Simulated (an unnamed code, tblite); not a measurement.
AlAs: GFN1-xTB, run from Python

These are simulated results from tblite 0.8.0, not measurements. The cell was built from a prototype and was relaxed with r2SCAN in plane waves (unnamed code). Not every such cell is a known phase. All runs are without spin polarisation.

It is hexagonal, P6_3mc (No. 186); a = 4.007 Å, c = 6.584 Å in the conventional setting, 22.89 Å³ an atom. Around Al lie 4 As at 2.46–2.47 Å; around As lie 4 Al at 2.46–2.47 Å.

tblite solves periodic systems at the zone centre alone, so the script builds a cluster of 3×3×2 conventional cells (72 atoms), which folds in a coarse mesh of k points.

Input script:

```python
import json
from ase import Atoms
from ase.build import make_supercell
from ase.units import Bohr, GPa, Hartree
from tblite.interface import Calculator

atoms = Atoms(['Al', 'Al', 'As', 'As'],
              cell=[[4.00698, -0.0, 0.0], [-2.00349, 3.470146, -0.0], [0.0, 0.0, 6.584138]],
              scaled_positions=[[0.333333, 0.666667, 0.000255], [0.666667, 0.333333, 0.500255], [0.333333, 0.666667, 0.374745], [0.666667, 0.333333, 0.874745]],
              pbc=True)
cluster = make_supercell(atoms, [[3, 0, 0], [0, 3, 0], [0, 0, 2]])
calc = Calculator('GFN1-xTB', cluster.numbers, cluster.positions / Bohr, lattice=cluster.cell[:] / Bohr, periodic=cluster.pbc)
calc.set('temperature', 0.02 / Hartree)
calc.set('max-iter', 150)
res = calc.singlepoint()
levels = res.get('orbital-energies') * Hartree
nv = round(res.get('orbital-occupations').sum() / 2)
cells = len(cluster) // len(atoms)
out = {'energy_per_cell': res.get('energy') * Hartree / cells, 'homo': levels[nv - 1], 'lumo': levels[nv],
       'stress': (-res.get('virial') * Hartree / cluster.get_volume() / GPa).tolist(), 'charges': res.get('charges')[:len(atoms)].tolist(), 'electrons': 2 * nv / cells}
json.dump(out, open('results.json', 'w'))
for key, value in out.items():
    print(key, value)
```

Command: `python run.py`.

Output:

```
------------------------------------------------------------
  cycle        total energy    energy error   density error
------------------------------------------------------------
      1     -133.8788830098  -1.3374354E+02   4.2170737E-01
      2     -132.2455032112   1.6333798E+00   3.4295600E-01
      3     -125.5957857353   6.6497175E+00   3.4572137E-01
      4     -134.2980099104  -8.7022242E+00   7.4793402E-03
      5     -134.3008590419  -2.8491315E-03   2.7060019E-03
      6     -134.3008108951   4.8146774E-05   1.2700061E-03
      7     -134.3011350424  -3.2414728E-04   1.6475141E-04
      8     -134.3011350221   2.0277099E-08   1.1372096E-04
      9     -134.3011366457  -1.6236020E-06   9.9226542E-06
     10     -134.3011366577  -1.1988931E-08   2.5558791E-06
------------------------------------------------------------

energy_per_cell -203.02889295018798
homo -8.09755197004609
lumo -7.551236291495534
stress [[-1.4304292081577823, 6.857541791054268e-05, 3.7726637409602757e-10], [6.857541791077108e-05, -1.430337785867112, -2.2118095903391644e-10], [3.7726620488129817e-10, -2.2118095190510355e-10, -4.25072591444535]]
charges [-0.046609555617943166, -0.046614128029630164, 0.04661556268647127, 0.04660937944590898]
electrons 16.0
```

The cycle table is in hartree for the whole cluster, and the lines after it are in eV (the energy for one cell). The printed stress is in GPa and positive in compression, and the pressure is its mean diagonal.

GFN1-xTB gives a gap of 0.55 eV. On the same cell, plane-wave PBE (unnamed code, 12×12×4 k points and the special points) gives a gap of 1.71 eV and r2SCAN a gap of 2.13 eV; on shared hosts these took about 11 and 28 core-seconds on the 4-atom cell. Semilocal gaps usually lie below measured ones. xTB was fitted to molecules, so gaps, charges and pressures of solids can be far off, and the gap also depends on the size of the cluster.

The same script was run on cells scaled at fixed shape and fractional coordinates:

| volume (Å³/atom) | energy (meV/atom) | pressure (GPa, positive in compression) | gap (eV) |
| --- | --- | --- | --- |
| 20.14 | 31.6 | 7.45 | 2.35 |
| 21.51 | -5.0 | 1.50 | 1.46 |
| 22.89 | 0.0 | -2.37 | 0.55 |
| 24.26 | 27.8 | -3.46 | 0.05 |
| 25.63 | 64.8 | -5.28 | 0.00 |

A Birch-Murnaghan fit puts the minimum at 21.94 Å³/atom, 4.1 % below the given cell, with a bulk modulus of 63.4 GPa at fixed shape.

xTB was fitted mostly to molecules, and a small cluster samples few k points, so gaps, pressures and kinks along a curve can be far from a solid's.

The runs are scalar-relativistic, without spin-orbit coupling.
